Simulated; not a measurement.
Steps from a short run of molecular dynamics on a 2×2×1 supercell (16 atoms) of CdHgSe2 (ordering on zincblende), relaxed with r2SCAN; forces from r2SCAN, 2×2×2 mesh, Fermi-Dirac smearing of 0.020 eV, a Nosé-Hoover thermostat at fixed volume, set at 100 K. Spin polarisation is off, nuclei are classical, and the run is far too short for thermal averages. The structure comes from a prototype and may be hypothetical.

Cell vectors in Å:
```
8.7224 0.0000 0.0000
0.0000 8.7224 0.0000
0.0000 0.0000 6.1407
```

Question: At 3 fs the positions in Å are
```
Cd   0.002   0.000   0.001
Se   0.000   2.181   1.516
Hg   2.180   2.179   3.072
Se   2.189   0.005   4.629
Cd   0.001   4.358   0.002
Se  -0.001   6.538   1.509
Hg   2.181   6.546   3.069
Se   2.178   4.363   4.620
Cd   4.360  -0.001   0.001
Se   4.363   2.178   1.516
Hg   6.543   2.178   3.070
Se   6.542   0.002   4.626
Cd   4.360   4.359   0.002
Se   4.359   6.546   1.513
Hg   6.538   6.542   3.071
Se   6.542   4.363   4.625
```
What are the forces, and how far does the free energy (smearing included) lie above that of step 0, with the atoms on their sites?

Answer: 0.1 meV an atom; forces in eV/Å:
```
Cd   0.005   0.001  -0.010
Se   0.006  -0.021  -0.006
Hg   0.008   0.009  -0.009
Se  -0.060  -0.029  -0.019
Cd  -0.002   0.000  -0.030
Se   0.001   0.029   0.040
Hg  -0.019   0.006   0.002
Se   0.018   0.006   0.028
Cd   0.032   0.014   0.005
Se  -0.013   0.015  -0.004
Hg  -0.003   0.012   0.011
Se   0.014  -0.010   0.002
Cd  -0.007   0.007  -0.014
Se   0.010  -0.032   0.000
Hg   0.014   0.003  -0.004
Se  -0.004  -0.010   0.007
```

Question: At 15 fs the positions in Å are
```
Cd   0.008  -0.001   0.003
Se   0.002   2.184   1.516
Hg   2.177   2.175   3.077
Se   2.222   0.027   4.645
Cd   0.006   4.344   0.011
Se  -0.005   6.524   1.481
Hg   2.184   6.562   3.064
Se   2.169   4.369   4.604
Cd   4.356  -0.003   0.004
Se   4.372   2.170   1.515
Hg   6.547   2.168   3.068
Se   6.541   0.008   4.634
Cd   4.356   4.349   0.009
Se   4.351   6.561   1.501
Hg   6.523   6.542   3.073
Se   6.543   4.368   4.627
```
What are the forces, and how far does the free energy (smearing included) lie above that of step 0, with the atoms on their sites?

Answer: 1.4 meV an atom; forces in eV/Å:
```
Cd   0.023   0.003  -0.046
Se   0.029  -0.102   0.024
Hg   0.039   0.047  -0.045
Se  -0.302  -0.134  -0.147
Cd  -0.010   0.004  -0.147
Se   0.004   0.142   0.239
Hg  -0.087   0.022   0.011
Se   0.082   0.028   0.084
Cd   0.169   0.072   0.030
Se  -0.060   0.071   0.030
Hg  -0.016   0.058   0.053
Se   0.069  -0.050  -0.038
Cd  -0.031   0.035  -0.070
Se   0.048  -0.161   0.054
Hg   0.062   0.012  -0.019
Se  -0.020  -0.046  -0.013
```

Question: At 27 fs the positions in Å are
```
Cd   0.015  -0.002   0.004
Se   0.005   2.185   1.516
Hg   2.175   2.170   3.082
Se   2.250   0.045   4.659
Cd   0.010   4.330   0.018
Se  -0.008   6.512   1.456
Hg   2.186   6.579   3.059
Se   2.161   4.376   4.590
Cd   4.354  -0.005   0.008
Se   4.380   2.163   1.515
Hg   6.551   2.158   3.067
Se   6.542   0.013   4.641
Cd   4.351   4.340   0.015
Se   4.344   6.574   1.490
Hg   6.509   6.542   3.074
Se   6.544   4.372   4.629
```
What are the forces, and how far does the free energy (smearing included) lie above that of step 0, with the atoms on their sites?

Answer: 4.0 meV an atom; forces in eV/Å:
```
Cd   0.036   0.001  -0.073
Se   0.046  -0.170   0.051
Hg   0.064   0.087  -0.074
Se  -0.509  -0.221  -0.260
Cd  -0.015   0.016  -0.247
Se   0.009   0.236   0.398
Hg  -0.144   0.028   0.018
Se   0.132   0.042   0.130
Cd   0.296   0.123   0.052
Se  -0.098   0.119   0.062
Hg  -0.027   0.100   0.087
Se   0.110  -0.085  -0.071
Cd  -0.047   0.061  -0.122
Se   0.081  -0.276   0.109
Hg   0.101   0.017  -0.030
Se  -0.035  -0.078  -0.029
```

Question: At 33 fs the positions in Å are
```
Cd   0.018  -0.003   0.005
Se   0.006   2.184   1.516
Hg   2.174   2.168   3.085
Se   2.261   0.054   4.665
Cd   0.012   4.324   0.020
Se  -0.010   6.508   1.446
Hg   2.187   6.587   3.056
Se   2.158   4.379   4.584
Cd   4.354  -0.005   0.010
Se   4.383   2.160   1.515
Hg   6.552   2.154   3.067
Se   6.543   0.015   4.644
Cd   4.349   4.335   0.017
Se   4.341   6.579   1.486
Hg   6.502   6.542   3.075
Se   6.544   4.374   4.630
```
What are the forces, and how far does the free energy (smearing included) lie above that of step 0, with the atoms on their sites?

Answer: 5.4 meV an atom; forces in eV/Å:
```
Cd   0.039  -0.002  -0.082
Se   0.051  -0.194   0.062
Hg   0.074   0.107  -0.086
Se  -0.585  -0.255  -0.301
Cd  -0.017   0.027  -0.285
Se   0.011   0.268   0.458
Hg  -0.168   0.027   0.020
Se   0.152   0.044   0.148
Cd   0.345   0.144   0.057
Se  -0.113   0.138   0.076
Hg  -0.031   0.119   0.100
Se   0.123  -0.100  -0.084
Cd  -0.051   0.073  -0.145
Se   0.094  -0.322   0.133
Hg   0.117   0.018  -0.034
Se  -0.041  -0.092  -0.035
```

Question: At 36 fs the positions in Å are
```
Cd   0.020  -0.003   0.005
Se   0.007   2.184   1.517
Hg   2.173   2.167   3.086
Se   2.265   0.057   4.667
Cd   0.013   4.320   0.021
Se  -0.011   6.506   1.442
Hg   2.187   6.592   3.055
Se   2.157   4.381   4.581
Cd   4.355  -0.005   0.011
Se   4.385   2.159   1.516
Hg   6.553   2.151   3.067
Se   6.544   0.016   4.645
Cd   4.348   4.333   0.018
Se   4.340   6.580   1.483
Hg   6.498   6.542   3.075
Se   6.544   4.374   4.630
```
What are the forces, and how far does the free energy (smearing included) lie above that of step 0, with the atoms on their sites?

Answer: 6.0 meV an atom; forces in eV/Å:
```
Cd   0.040  -0.004  -0.086
Se   0.052  -0.203   0.066
Hg   0.079   0.118  -0.090
Se  -0.613  -0.271  -0.317
Cd  -0.018   0.035  -0.300
Se   0.012   0.279   0.482
Hg  -0.178   0.026   0.020
Se   0.160   0.044   0.155
Cd   0.364   0.152   0.057
Se  -0.119   0.145   0.082
Hg  -0.033   0.128   0.106
Se   0.128  -0.107  -0.090
Cd  -0.052   0.078  -0.157
Se   0.099  -0.341   0.143
Hg   0.124   0.018  -0.035
Se  -0.044  -0.098  -0.037
```

Question: At 42 fs the positions in Å are
```
Cd   0.024  -0.003   0.005
Se   0.009   2.182   1.517
Hg   2.173   2.165   3.088
Se   2.272   0.064   4.671
Cd   0.015   4.314   0.022
Se  -0.012   6.504   1.436
Hg   2.187   6.600   3.052
Se   2.155   4.385   4.575
Cd   4.357  -0.005   0.014
Se   4.387   2.157   1.516
Hg   6.555   2.147   3.066
Se   6.545   0.018   4.647
Cd   4.345   4.329   0.020
Se   4.338   6.583   1.479
Hg   6.492   6.542   3.076
Se   6.544   4.375   4.631
```
What are the forces, and how far does the free energy (smearing included) lie above that of step 0, with the atoms on their sites?

Answer: 7.0 meV an atom; forces in eV/Å:
```
Cd   0.039  -0.010  -0.090
Se   0.052  -0.213   0.071
Hg   0.087   0.140  -0.098
Se  -0.647  -0.298  -0.334
Cd  -0.020   0.052  -0.321
Se   0.013   0.290   0.517
Hg  -0.198   0.022   0.020
Se   0.173   0.042   0.168
Cd   0.388   0.165   0.053
Se  -0.129   0.157   0.093
Hg  -0.036   0.145   0.115
Se   0.133  -0.119  -0.099
Cd  -0.053   0.087  -0.177
Se   0.107  -0.370   0.159
Hg   0.139   0.017  -0.037
Se  -0.048  -0.109  -0.040
```

Timing: the r2SCAN dynamics run behind this (16 atoms in its input) took 3 min of wall time on 4 threads of Intel Xeon 6975P-C (Granite Rapids), with a peak memory of 3 GiB. Launch command: `dft run input.yaml --threads 4 --pin off --max-ram 3686MiB --backend cpu --events-out ev --progress --plain --runs-dir out`. The host was shared, and the program was a development build.
